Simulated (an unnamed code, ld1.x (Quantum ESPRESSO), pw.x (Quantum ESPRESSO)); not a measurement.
Equation-of-state test of one PAW potential (Ra (Z = 88))

```json
{
 "Element": "radium (Ra)",
 "Generator": "ld1.x (Quantum ESPRESSO) 7.5",
 "Type": "PAW",
 "Functional": "PBEsol",
 "Relativity": "scalar-relativistic",
 "Frozen core": "[Xe] 4f14 5d10",
 "Valence charge": "10",
 "Reference configuration": "6s2 6p6 6d0 7s1.75 7p0 (charge +0.25)",
 "Partial waves": "6s (bound): rcut 2.10, rcutus 2.70 bohr; 7s (bound): rcut 2.10, rcutus 2.70 bohr; 6p (bound): rcut 2.70, rcutus 3.45 bohr; 7p (bound, empty): rcut 2.70, rcutus 3.45 bohr; 6d (bound, empty): rcut 3.40, rcutus 4.60 bohr; 6d channel at 0.8 Ry: rcut 3.40, rcutus 4.60 bohr",
 "Local potential": "all-electron potential smoothed inside 4.60 bohr (lloc = -1)",
 "Core correction": "Bessel-smoothed model core, default radius (core density twice the valence density)",
 "Augmentation charge": "BESSEL, radius 2.00 bohr"
}
```

Atomic tests: cutoffs needed: 10 Ry and 15 Ry (the cutoffs (Ry, on a coarse ladder) from which the occupation-weighted sum of valence levels, in a spherical-Bessel basis at the reference potential, stays within 10 and 1 mRy of its value at 400 Ry); ghost test: no extra level below or beside the all-electron valence levels (s, p, d, f tested) (spherical-Bessel basis up to 400 Ry, 20 bohr box); configuration tests: test run stopped at test 2 of 7 (negative rho).

Crystal test: bcc Ra in pw.x 7.5, no spin, 9³ k-points, Fermi–Dirac smearing 0.01 Ry, cutoffs 40/320 Ry. The reference is all-electron LAPW (unnamed code) with the same functional, mesh and smearing; V0 and B0 come from Birch–Murnaghan fits to the pressures at five volumes. Errors are pseudo minus all-electron; Δ is the rms difference of the E(V) curves that follow from these fits, minima aligned, over ±6 % about the mean V0. Mesh and smearing are coarse, so the numbers serve the comparison and aren't converged zero-temperature values; the lattice is a test structure that the element need not adopt.

All-electron: a0 = 5.065 Å (V0 = 64.97 Å³/atom), B0 = 8.3 GPa.

Q: How far does the potential miss the all-electron equation of state?

A: mean pressure error (GPa): +0.49; a0 (Å): 5.168; a0 error (%): +2.04; B0 error (%): +9.6; Δ (meV/atom): 7.9. The largest radius (4.60 bohr) exceeds half the bond length (4.21 bohr), so the spheres overlap, which is one possible source of error among others. This is a poor potential for the solid. Atomic configuration tests: test run stopped at test 2 of 7 (negative rho).

| V (Å³/atom) | P all-electron (GPa) | P pseudo (GPa) |
| --- | --- | --- |
| 64.820 | 0.02 | 0.65 |
| 66.526 | -0.19 | 0.36 |
| 68.232 | -0.37 | 0.11 |
| 69.938 | -0.54 | -0.11 |
| 71.644 | -0.69 | -0.31 |

Q: At the middle volume, how do free energy and pressure move when the wave cutoff is lowered (ecutrho held at 320 Ry)?

A:

```
cutoff (Ry)  shift of F (meV/atom)  shift of P (GPa)
         18                   +2.8             -0.01
         24                   +1.0             -0.01
         32                   +0.3             +0.00
```

Input at the middle volume:

```
&control
  calculation='scf', prefix='x', pseudo_dir='./', outdir='./tmp', tstress=.true., disk_io='none'
/
&system
  ibrav=0, nat=1, ntyp=1, ecutwfc=40, ecutrho=320, nbnd=12,
  occupations='smearing', smearing='fd', degauss=0.01
/
&electrons
  conv_thr=1e-09, mixing_beta=0.4, electron_maxstep=70
/
ATOMIC_SPECIES
Ra 1.0 Ra.UPF
CELL_PARAMETERS angstrom
  -2.57420247 2.57420247 2.57420247
  2.57420247 -2.57420247 2.57420247
  2.57420247 2.57420247 -2.57420247
ATOMIC_POSITIONS crystal
Ra 0.0000 0.0000 0.0000
K_POINTS automatic
9 9 9 0 0 0
```

```bash
pw.x < Ra.scf.in > Ra.scf.out
```

Lines of the output:

```
Message from routine setup:
     using ibrav=0 with symmetry is DISCOURAGED, use correct ibrav instead
     lattice parameter (alat)  =       8.4256  a.u.
     unit-cell volume          =     460.4524 (a.u.)^3
     number of electrons       =        10.00
     number of Kohn-Sham states=           12
     kinetic-energy cutoff     =      40.0000  Ry
     charge density cutoff     =     320.0000  Ry
     scf convergence threshold =      1.0E-09
     Exchange-correlation= SLA  PW   PSX  PSC
     number of k points=    35  Fermi-Dirac smearing, width (Ry)=  0.0100
     iteration #  1     ecut=    40.00 Ry     beta= 0.40
     total energy              =    -898.35499476 Ry
     estimated scf accuracy    <       0.04825866 Ry
     iteration #  2     ecut=    40.00 Ry     beta= 0.40
     total energy              =    -898.34993289 Ry
     estimated scf accuracy    <       0.01162269 Ry
     iteration #  3     ecut=    40.00 Ry     beta= 0.40
     total energy              =    -898.35183793 Ry
     estimated scf accuracy    <       0.00060884 Ry
     iteration #  4     ecut=    40.00 Ry     beta= 0.40
     total energy              =    -898.35231093 Ry
     estimated scf accuracy    <       0.00109098 Ry
     iteration #  5     ecut=    40.00 Ry     beta= 0.40
     total energy              =    -898.35271381 Ry
     estimated scf accuracy    <       0.00166782 Ry
     iteration #  6     ecut=    40.00 Ry     beta= 0.40
     total energy              =    -898.35268172 Ry
     estimated scf accuracy    <       0.00374757 Ry
     iteration #  7     ecut=    40.00 Ry     beta= 0.40
     total energy              =    -898.35273323 Ry
     estimated scf accuracy    <       0.00794981 Ry
     iteration #  8     ecut=    40.00 Ry     beta= 0.40
     total energy              =    -898.35272093 Ry
     estimated scf accuracy    <       0.00879228 Ry
     iteration #  9     ecut=    40.00 Ry     beta= 0.40
     total energy              =    -898.35248038 Ry
     estimated scf accuracy    <       0.00431013 Ry
     iteration # 10     ecut=    40.00 Ry     beta= 0.40
     total energy              =    -898.35269634 Ry
     estimated scf accuracy    <       0.00007772 Ry
     iteration # 11     ecut=    40.00 Ry     beta= 0.40
     total energy              =    -898.35269301 Ry
     estimated scf accuracy    <       0.00004704 Ry
     iteration # 12     ecut=    40.00 Ry     beta= 0.40
     total energy              =    -898.35268513 Ry
     estimated scf accuracy    <       0.00000045 Ry
     iteration # 13     ecut=    40.00 Ry     beta= 0.40
     total energy              =    -898.35269301 Ry
     estimated scf accuracy    <       0.00007932 Ry
     iteration # 14     ecut=    40.00 Ry     beta= 0.40
     total energy              =    -898.35269489 Ry
     estimated scf accuracy    <       0.00000352 Ry
     iteration # 15     ecut=    40.00 Ry     beta= 0.40
     total energy              =    -898.35269503 Ry
     estimated scf accuracy    <       0.00000008 Ry
     iteration # 16     ecut=    40.00 Ry     beta= 0.40
     total energy              =    -898.35269506 Ry
     estimated scf accuracy    <       0.00000012 Ry
     iteration # 17     ecut=    40.00 Ry     beta= 0.40
     the Fermi energy is     5.8299 ev
!    total energy              =    -898.35269506 Ry
     estimated scf accuracy    <          2.4E-10 Ry
     smearing contrib. (-TS)   =      -0.00490112 Ry
     convergence has been achieved in  17 iterations
          total   stress  (Ry/bohr**3)                   (kbar)     P=        1.06
     Message from routine punch:
     Nothing written, as per user request (disk_io='none')
```

The run at the middle volume (35 k-points, 17 iterations) took about 45 s on one core of a shared host (Intel(R) Xeon(R) Platinum 8259CL CPU @ 2.50GHz, 96 threads, 755 GiB, load 55).
